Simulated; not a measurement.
# NbPS: independent-particle optics

How does NbPS absorb light if electrons and holes don't interact? Plan: optics with PBE on 8×8×8; optics with r2SCAN on 8×8×8.

Program: an electronic-structure code. Level of theory: plane waves, PAW; no local fields, no excitons. These are calculated values, not measurements.

2 further runs of the same task are left out: 2 that didn't finish.

## (1) Starting point

Symmetry: Immm, No. 71, orthorhombic system. Conventional cell: a = 3.501 Å, b = 4.710 Å, c = 11.901 Å, α = 90.00°, β = 90.00°, γ = 90.00°. Nb (site symmetry mm2) is surrounded by 4 P at 2.59 Å and 4 S at 2.59 to 2.62 Å and 1 Nb at 2.92 Å. P (site symmetry m2m) is surrounded by 2 P at 2.24 to 2.47 Å and 4 Nb at 2.59 Å. S (site symmetry mm2) has 4 Nb at 2.59 to 2.62 Å as nearest neighbours.

Coordinates:

```cif
data_structure
_symmetry_space_group_name_H-M 'P 1'
_symmetry_Int_Tables_number 1
_cell_length_a 6.6347
_cell_length_b 6.6347
_cell_length_c 6.6347
_cell_angle_alpha 149.402
_cell_angle_beta 138.417
_cell_angle_gamma 52.500
_cell_volume 98.13
loop_
_atom_site_label
_atom_site_type_symbol
_atom_site_fract_x
_atom_site_fract_y
_atom_site_fract_z
_atom_site_occupancy
Nb1 Nb 0.37750 0.87750 0.50000 1
Nb2 Nb 0.62250 0.12250 0.50000 1
P1 P 0.23771 0.50000 0.73771 1
P2 P 0.76229 0.50000 0.26229 1
S1 S 0.78638 0.78638 0.00000 1
S2 S 0.21362 0.21362 0.00000 1
```

Cell and atoms come from an earlier r2SCAN relaxation.

## (2) Optics, PBE

Contents of input.yaml:

```yaml
crystal:
  lattice:
    - [-1.7505901886, 2.3550838498, 5.9504704371]
    - [1.7505901886, -2.3550838498, 5.9504704371]
    - [1.7505901886, 2.3550838498, -5.9504704371]
  atoms:
    - { symbol: Nb, position: [0.377503519, 0.877503519, 0.5] }
    - { symbol: Nb, position: [0.622496481, 0.122496481, 0.5] }
    - { symbol: P, position: [0.2377053188, 0.5, 0.7377053188] }
    - { symbol: P, position: [0.7622946812, 0.5, 0.2622946812] }
    - { symbol: S, position: [0.7863816776, 0.7863816776, 0.0] }
    - { symbol: S, position: [0.2136183224, 0.2136183224, 0.0] }
kpoints:
  mp_grid: { grid: [8, 8, 8] }
hamiltonian:
  xc: pbe
scf:
  occupations: { method: fermi_dirac, width: 0.02 }
output:
  optics:
    e_range: [0, 12]
    de: 0.05
    sigma: 0.1
    bands: { spectra_wanted_up_to: 12 }
  write_density: true
  write_potential: true
  elf: true
  volumetric_format: npy
```

On the command line:

```sh
dft run input.yaml --threads 2 --pin off --max-ram 20275MiB --backend cpu --events-out ev --progress --plain --runs-dir out
```

Output:

```text
basis.fft_grid_basis auto: the FFT boxes are laid along the combinations [[1, -1, 0], [0, 1, 0], [0, 1, 1]] of the cell's own vectors, 5.869, 6.635 and 3.501 Å long. The dense box has 40×45×24 points. Along the cell's own vectors, as sized, it would have 45×45×45, 2.11 times as many. Of the 8 symmetry operations that the crystal satisfies within crystal.symmetry.tolerance (time reversal apart; of a slab, those that keep its plane) the dense box along the cell's own vectors carries 8, and the one as laid loses 6 of those. basis.fft_grid_basis: typed keeps the cell's own vectors: state it where this run's energies or levels are differenced outside the engine with another run's, or held beside a run that keeps those vectors. Those combinations have planes normal to reciprocal vector 3, as the cell's own vectors have. Each planar average written beside output.write_density, output.write_potential has a row for each plane of the box: 24. The volumetric files lie along those combinations, not along the cell's own vectors: a cube or XSF file states them, and fields.json those of NumPy files.
Engine: dft, x86_64-unknown-linux-gnu
Pseudopotentials: kind: paw
Pseudopotential: Nb, paw, valence charge 13, recommended cutoff 420 eV (normal), Nb.paw
Pseudopotential: P, paw, valence charge 5, recommended cutoff 420 eV (normal), P.paw
Pseudopotential: S, paw, valence charge 6, recommended cutoff 420 eV (normal), S.paw
Functional definition: PBE
  parameter kappa = 0.804
  parameter beta = 0.06672455060314922
  exchange = pbe_x(kappa = kappa, mu = beta*pi^2/3)
  correlation = pbe_c(beta = beta)
Crystal: 6 atoms, lattice volume = 98.130 Å³
Basis set: ecut = 420 eV, 1913 PW (Γ), FFT grids on a1−a2, a2, a2+a3
Bands: 30, of which v1, the nominal top of the filled ones, is band 24 counted from 1 (23 counted from 0)
Symmetry: 8 space group operations
Space group: Immm (ITA 71), of the structure as read, at distance tolerance 4.6e-5 Å
k-points: 95 of 512
Non-local potential: Nb, projectors of the file, l = 0: 3, l = 1: 2, l = 2: 2, l = 3: 1
Non-local potential: P, projectors of the file, l = 0: 2, l = 1: 2, l = 2: 2
Non-local potential: S, projectors of the file, l = 0: 2, l = 1: 2, l = 2: 2
PAW form: soft (Blöchl's): semilocal exchange-correlation on the pseudo side does not see the compensation charge
PAW one-centre angular grid: Nb, 590 points (default); XC on 64 Gauss nodes
PAW one-centre angular grid: P, 110 points (default); XC on 64 Gauss nodes
PAW one-centre angular grid: S, 110 points (default); XC on 64 Gauss nodes
Initial density: superposition of atomic densities (neutral atoms: chi_scale 0, normalization atom), corrected by the library's trained network
Initial wavefunctions: pseudopotential atomic-orbital guess
Functional: x = pbe(κ = 0.804, μ = 0.2195149727645171), c = pbe(β = 0.06672455060314922)
SCF iter   1: F=—  HF=-12425.135164 eV  |F-HF|=—  |Δ(HF+E_count)|=         —  Δρ=5.66e-3  dr2=1.44e-2  ethr=1.77e-3  ⟨swp⟩=6.7  Hψ=14200  notcnv=0
preconditioner: auto → Kerker (q_TF=auto, 2.422 Å⁻¹)  [metal: Δε(μ)=0.003 eV  Ē_g=7.524 eV  σ=0.020 eV  W_gap=0.03  n_scr=24 (ndim 8)  ℏωp=21.2 eV  f_vac=0.000  D(μ)=3.47/eV (n_scr^D=32)]
SCF iter   2: F=—  HF=-12425.138674 eV  |F-HF|=—  |Δ(HF+E_count)|=   3.51e-3  Δρ=3.15e-3  dr2=4.46e-3  ethr=2.99e-5  ⟨swp⟩=2.0  Hψ=4237  notcnv=0  defer=58
SCF iter   3: F=—  HF=-12425.141067 eV  |F-HF|=—  |Δ(HF+E_count)|=   2.39e-3  Δρ=3.32e-4  dr2=7.03e-5  ethr=9.30e-6  ⟨swp⟩=2.6  Hψ=5096  notcnv=0  defer=58
SCF iter   4: F=—  HF=-12425.141093 eV  |F-HF|=—  |Δ(HF+E_count)|=   2.62e-5  Δρ=7.56e-5  dr2=6.00e-6  ethr=1.46e-7  ⟨swp⟩=2.4  Hψ=4720  notcnv=0  defer=58
SCF iter   5: F=—  HF=-12425.141097 eV  |F-HF|=—  |Δ(HF+E_count)|=   3.62e-6  Δρ=2.13e-5  dr2=5.72e-7  ethr=1.25e-8  ⟨swp⟩=2.7  Hψ=4549  notcnv=0  defer=58
SCF iter   6: F=—  HF=-12425.141097 eV  |F-HF|=—  |Δ(HF+E_count)|=   9.18e-8  Δρ=4.81e-6  dr2=4.00e-8  ethr=1.19e-9  ⟨swp⟩=2.2  Hψ=3976  notcnv=0  defer=58
SCF iter   7: F=—  HF=-12425.141097 eV  |F-HF|=—  |Δ(HF+E_count)|=   8.10e-9  Δρ=1.22e-6  dr2=3.20e-9  ethr=8.33e-11  ⟨swp⟩=2.1  Hψ=3954  notcnv=0  defer=58
SCF iter   8: F=—  HF=-12425.141097 eV  |F-HF|=—  |Δ(HF+E_count)|=  4.11e-10  Δρ=2.76e-7  dr2=2.22e-10  ethr=6.66e-12  ⟨swp⟩=2.1  Hψ=4058  notcnv=0  defer=58
SCF iter   9: F=-12425.141097 eV  HF=-12425.141097 eV  |F-HF|=0.00e0  |Δ(HF+E_count)|=  1.46e-11  Δρ=8.20e-8  dr2=8.08e-12  ethr=1.00e-12  ⟨swp⟩=4.6  Hψ=8939  notcnv=0
SCF 1 converged in 9 iterations: F = -12425.141097 eV  dr2 = 8.08e-12
NSCF: frozen V_eff on 95 k-points
Optics k sum: 0 of 95 k-points
[...]
output.optics: what the bands over the 55 summed would add to eps1, eps2 and the energy-loss function is held between a lower and an upper bound (8 Lanczos steps). eps1, eps2 and their loss function (loss_summed_bands) are given on every row as the summed bands alone make them. Along an axis, on a row where the two bounds hold the loss function to about 1 % of the greater of itself and 0.5 % of |1/eps|, its cell (loss_completed) is given, with the completed eps1 and eps2 that it is formed of (a cell that is left empty reads nan in the table and null in the record). The two bounds hold it so along every axis on all 240 rows up to 12.000 eV. The run works to bound the rows up to 12.000 eV and no higher ones: a peak of the loss function over that energy may be left empty with no warning. To have the run work for it, set output.optics.bands.spectra_wanted_up_to to a higher energy. perfect_screening_sum, loss_f_sum_n_eff and, beside carriers, perfect_screening_limit are those of loss_summed_bands: over the bounded function the two sums would run over rows that are not all bounded, and lack what the bands left out lay past the top of the energy grid. Bounded is said of the bands left out alone, which are those that the basis at basis.ecutwfc holds: it says nothing of that cutoff, of the k-point mesh, of what the sum inside its cells errs by (eps2_relative_error), of the factors of all_electron_strengths, nor of how far the SCF is converged. The bands left out are taken at the k-points, and what their mean over the points' cells stands off that by is in neither bound: the run's estimate of it, which the test of a row counts in, is 0.03 % of |eps| at the most among the values given; where the mean stood off by over 0.5 % the points' spread read 0.1 to 3 times that
SCF converged after 9 iterations
Free energy (F): -12425.141097 eV
Harris-Foulkes:  -12425.141097 eV  (|F-HF|=0.00e0)
Internal energy: -12425.136299 eV  (E = F + TS)
E sigma→0 (E₀):  -12425.138698 eV
Entropy (-TS):   -0.004798 eV (-0.800 meV/atom)
Fermi energy:    13.291092 eV
--- Per-component energies (eV) ---
  E_band       = -161.415410
  E_kinetic    = 1148.015320
  E_local      = -2144.765115  (includes V_loc(G=0)·N_el)
  E_nonlocal   = 360.917396
  E_hartree    = 720.111890
  E_xc         = -671.952521
  E_vxc        = -727.468381  (∫ρ·V_xc dr)
  E_paw        = -8485.031007  (= ΣΔE_a)
  E_vpaw       = -238.338401  (= ΣTr[D̂ρ^β])
  E_aug_tail   = 0.000025  (compensation charges beyond the density's cutoff)
  E_ewald      = -3352.432288
  E_smearing   = -0.004798  (= −TS)
  E_closure    = 0.000000  (closes the sum)
  Σ components = -12425.141097   (vs F -12425.141097, Δ=0.00e0)
--- Band table (eV; the first three rows and the last of 95) ---
  k-point 0: bands = ["-42.5754", "-42.5303", "-18.8249", "-18.7452", "-18.7039", "-18.5980", "-18.5489", "-18.3767", "-1.9357", "0.2904", "0.6196", "4.7768", "5.4861", "6.1443", "6.9038", "8.9386", "9.4055", "9.4976", "10.8963", "11.1644", "11.2194", "11.3963", "12.1175", "12.7983", "13.2781", "13.5494", "14.6392", "15.0207", "15.1430", "15.1771"]
  k-point 1: bands = ["-42.5739", "-42.5291", "-18.8181", "-18.7446", "-18.7021", "-18.6246", "-18.5716", "-18.3758", "-1.6923", "0.3470", "0.5410", "3.9143", "6.2652", "6.5768", "7.2142", "8.7764", "9.2435", "9.2768", "10.5361", "10.7095", "11.1164", "11.1544", "11.3968", "12.5050", "13.6615", "13.7203", "14.8967", "15.0252", "15.3469", "15.5177"]
  k-point 2: bands = ["-42.5701", "-42.5260", "-18.8012", "-18.7435", "-18.6980", "-18.6879", "-18.6256", "-18.3738", "-1.0358", "0.3588", "0.5244", "3.0043", "6.9004", "7.1682", "7.7939", "8.4555", "8.8014", "9.1856", "9.5567", "10.2105", "10.4817", "10.8331", "10.9566", "12.5687", "13.7614", "14.3655", "14.7834", "15.3930", "15.4992", "15.7287"]
  k-point 94: bands = ["-42.5739", "-42.5318", "-18.7963", "-18.7578", "-18.6911", "-18.6033", "-18.5435", "-18.4081", "-1.4240", "-0.6974", "0.7684", "4.7868", "6.1203", "6.8449", "8.0319", "8.3656", "8.6870", "8.7412", "10.0142", "10.9000", "11.3643", "11.3813", "11.6769", "12.0157", "12.8905", "14.5196", "14.7826", "14.8984", "15.7721", "16.2060"]
```

It took 3.8 min on 2 threads of AMD EPYC 7R13 (Zen 3), shared host; peak memory 2.7 GiB.

From the head of optics.tsv:

```
# eps2_relative_error = 0.0009
# drude_weight_relative_error = 0.0206
# drude_damping_ev = 0e0
# drude_plasma_energy_squared_ev2(xx yy zz xy xz yz) = 9.965605 9.874804 3.423185 -0.000000 -0.000000 -0.000000
# drude_plasma_energy_ev(xx yy zz) = 3.156835 3.142420 1.850185
# f_sum_n_eff(xx yy zz) = 37.561400 37.787369 37.705769 of n_electrons = 48.000000
# n_bands = 55
# n_bands_set_by = photon_energy
# valid_up_to_ev = 15.103521
```

The dielectric function from optics.tsv, one row in 8 (narrow peaks fall between the rows):

```csv
E (eV),ε₂ xx,ε₂ yy,ε₂ zz,ε₁ xx,ε₁ yy,ε₁ zz
0.05,39.59,40.05,16.50,-3838.50,-3854.70,-1288.60
0.45,29.03,9.63,16.65,-50.46,-37.19,11.88
0.85,12.00,3.67,16.90,0.36,6.86,32.09
1.25,15.65,8.18,41.39,7.70,15.60,26.05
1.65,13.48,6.52,15.60,8.30,19.43,5.74
2.05,10.67,13.60,21.29,8.25,26.42,12.19
2.45,11.41,20.90,19.79,9.60,24.36,7.02
2.85,13.18,28.75,17.47,7.82,10.85,4.21
3.25,10.92,21.55,13.63,8.79,3.71,4.21
3.65,14.62,16.95,12.78,8.27,6.11,6.37
4.05,13.57,21.59,18.69,6.36,2.41,6.99
4.45,16.47,19.14,15.70,3.44,2.38,0.69
4.85,15.08,19.42,15.19,3.75,-2.27,-1.05
5.25,13.97,14.90,12.56,-2.46,-4.96,-2.40
5.65,15.79,13.11,11.49,-1.05,-4.94,-6.53
6.05,10.47,11.04,7.56,-5.90,-4.74,-3.66
6.45,8.12,9.97,7.45,-5.20,-5.45,-3.66
6.85,6.03,7.53,5.64,-3.68,-5.74,-3.59
7.25,5.14,6.14,4.51,-2.78,-4.35,-1.85
7.65,5.71,5.97,6.29,-2.42,-4.02,-1.06
8.05,4.65,6.26,5.71,-2.02,-3.19,-2.15
8.45,4.19,5.08,4.59,-1.92,-4.23,-2.14
8.85,4.22,3.77,4.10,-1.17,-3.96,-1.49
9.25,4.30,3.19,4.17,-1.30,-3.03,-0.70
9.65,4.63,3.41,5.78,-0.85,-2.54,-0.28
10.05,4.57,3.48,5.81,-1.79,-2.15,-2.33
10.45,4.04,4.05,4.16,-1.97,-2.55,-2.66
10.85,3.47,2.85,3.58,-1.84,-2.89,-2.95
11.25,3.24,2.83,2.96,-1.52,-2.41,-2.06
11.65,3.60,2.61,3.05,-1.33,-2.75,-2.12
```

Tallest peaks of ε₂ (mean of the periodic axes): 60.6 at 0.20 eV, 22.7 at 1.30 eV, 20.8 at 2.70 eV. The bands are partly filled, so the low end hangs on the mesh and the damping.

(Continued in part 2 of 2.)
